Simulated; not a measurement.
RbH built on the rocksalt prototype, relaxed with r2SCAN: it is cubic, Fm-3m (No. 225); conventional cell a = 6.004 Å, 27.06 Å³ an atom. Rb is surrounded by 6 H at 3.00 Å; H is surrounded by 6 Rb at 3.00 Å. One-shot G0W0@PBE in a plane-wave code on a 4×4×4 mesh (contour deformation, no spin-orbit coupling), from a PBE gap of 2.910 eV over the mesh points (the G0W0 gap is direct on the mesh); the number N of bands summed and the screening cutoff rise together. (Simulation; spin polarisation is off.)

```
  N  cutoff (eV)  1000/N  G0W0 gap (eV)
 92           80  10.870          4.923
208          140   4.808          5.022
```

Problem. Lay a straight line in 1000/N through these rows.

Solution. The slope is -0.0163 eV per unit of 1000/N and the intercept 5.101 eV.

Problem. Predict the gap at N = 378 (210 eV).

Solution. 5.101 + (-0.0163) × 2.646 = 5.058 eV; the run gives 5.061 eV, +0.003 eV from the line.

Problem. With that run's result added, what limit do the last two rows suggest?

Solution. Their slope is (5.061 − 5.022)/(2.646 − 4.808) = -0.0180, which meets 1/N = 0 at 5.11 eV, against 5.101 eV from the first line. The slope steepens, so 1/N isn't yet asymptotic and the true limit probably lies higher still; the k mesh isn't extrapolated.

Timing: 3 timed runs behind this (inputs of 2 atoms) took 3.7 to 69 s of wall time each, on 2 threads (processor not recorded). The program was a development build.
